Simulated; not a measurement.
Input

```yaml
crystal:
  lattice:
    - [0.0, 2.0714772457, 2.0714772457]
    - [2.0714772457, 0.0, 2.0714772457]
    - [2.0714772457, 2.0714772457, 0.0]
  atoms:
    - { symbol: W, position: [0.0, 0.0, 0.0] }
hamiltonian:
  xc: pbe
  pseudopotentials:
    kind: paw
    paw:
      W: "pseudopotentials/W.paw"
basis:
  ecutwfc: 420
  fft_grid_basis: typed
kpoints:
  mp_grid: { grid: [22, 22, 22], shift: [0, 0, 0] }
magnetization:
  spin_polarized: false
scf:
  occupations: { method: fermi_dirac, width: 0.1 }
output:
  stress: true
```

and its output:

```
Engine: dft, x86_64-unknown-linux-gnu
Pseudopotentials: kind: paw
Pseudopotential: W, paw, valence charge 14, recommended cutoff 420 eV (normal) 
Functional definition: PBE
  parameter kappa = 0.804
  parameter beta = 0.06672455060314922
  exchange = pbe_x(kappa = kappa, mu = beta*pi^2/3)
  correlation = pbe_c(beta = beta)
Crystal: 1 atoms, lattice volume = 17.777 Å³
Basis set: ecut = 420 eV, 331 PW (Γ)
Bands: 11, of which v1, the nominal top of the filled ones, is band 7 counted from 1 (6 counted from 0)
Symmetry: 48 space group operations
Space group: Fm-3m (ITA 225), of the structure as read, at distance tolerance 2.6e-5 Å
k-points: 328 of 10648
Non-local potential: W, projectors of the file, l = 0: 3, l = 1: 2, l = 2: 2, l = 3: 1
PAW form: soft (Blöchl's): semilocal exchange-correlation on the pseudo side does not see the compensation charge
PAW one-centre angular grid: W, 590 points (default); XC on 64 Gauss nodes
Initial density: superposition of atomic densities (neutral atoms: chi_scale 0, normalization atom), corrected by the library's trained network
Initial wavefunctions: pseudopotential atomic-orbital guess
Functional: x = pbe(κ = 0.804, μ = 0.2195149727645171), c = pbe(β = 0.06672455060314922)
SCF iter   1: F=—  HF=-10384.277833 eV  |F-HF|=—  |Δ(HF+E_count)|=         —  Δρ=2.21e-3  dr2=5.64e-4  ethr=1.77e-3  ⟨swp⟩=5.0  Hψ=19341  notcnv=0
SCF iter   2: F=—  HF=-10384.277643 eV  |F-HF|=—  |Δ(HF+E_count)|=   1.89e-4  Δρ=9.49e-4  dr2=8.72e-5  ethr=4.03e-6  ⟨swp⟩=2.0  Hψ=7204  notcnv=0
SCF iter   3: F=—  HF=-10384.277661 eV  |F-HF|=—  |Δ(HF+E_count)|=   1.70e-5  Δρ=1.64e-4  dr2=1.87e-6  ethr=6.23e-7  ⟨swp⟩=1.4  Hψ=4037  notcnv=0
iter 4 did not close the SCF: its close was put off for the readings that it lacked (scf_convergence_deferred on its scf_iter line)
SCF iter   4: F=-10384.277662 eV  HF=-10384.277662 eV  |F-HF|=1.85e-8  |Δ(HF+E_count)|=   1.05e-6  Δρ=2.19e-5  dr2=2.65e-8  ethr=1.34e-8  ⟨swp⟩=2.0  Hψ=5294  notcnv=0
iter 5 did not close the SCF: its close was put off for the readings that it lacked (scf_convergence_deferred on its scf_iter line)
SCF iter   5: F=-10384.277662 eV  HF=-10384.277662 eV  |F-HF|=3.64e-12  |Δ(HF+E_count)|=   2.01e-8  Δρ=1.28e-6  dr2=1.05e-10  ethr=1.89e-10  ⟨swp⟩=2.6  Hψ=5071  notcnv=0
SCF iter   6: F=-10384.277662 eV  HF=-10384.277662 eV  |F-HF|=3.64e-12  |Δ(HF+E_count)|=  1.27e-11  Δρ=1.30e-7  dr2=1.48e-12  ethr=1.00e-12  ⟨swp⟩=1.0  Hψ=10512  notcnv=0
SCF 1 converged in 6 iterations: F = -10384.277662 eV  dr2 = 1.48e-12
SCF converged after 6 iterations
Free energy (F): -10384.277662 eV
Harris-Foulkes:  -10384.277662 eV  (|F-HF|=3.64e-12)
Internal energy: -10384.233646 eV  (E = F + TS)
E sigma→0 (E₀):  -10384.255654 eV
Entropy (-TS):   -0.044015 eV (-44.015 meV/atom)
Fermi energy:    19.423791 eV
--- Per-component energies (eV) ---
  E_band       = -118.215051
  E_kinetic    = 445.496600
  E_local      = -679.188579  (includes V_loc(G=0)·N_el)
  E_nonlocal   = 0.407616
  E_hartree    = 238.033690
  E_xc         = -265.162947
  E_vxc        = -236.441857  (∫ρ·V_xc dr)
  E_paw        = -8562.132996  (= ΣΔE_a)
  E_vpaw       = -124.556121  (= ΣTr[D̂ρ^β])
  E_aug_tail   = -0.000056  (compensation charges beyond the density's cutoff)
  E_ewald      = -1561.686975
  E_smearing   = -0.044015  (= −TS)
  E_closure    = 0.000000  (closes the sum)
  Σ components = -10384.277662   (vs F -10384.277662, Δ=0.00e0)
--- Stress (GPa, compression-positive) ---
      -18.637095       0.000000      -0.000000
        0.000000     -18.637095      -0.000000
        0.000000      -0.000000     -18.637095
  P = ⅓ Tr σ = -18.6371 GPa (-186.371 kbar)
```

Timing: the PBE equation of state behind this took 6.2 s on one thread (processor not recorded). The program was a development build.
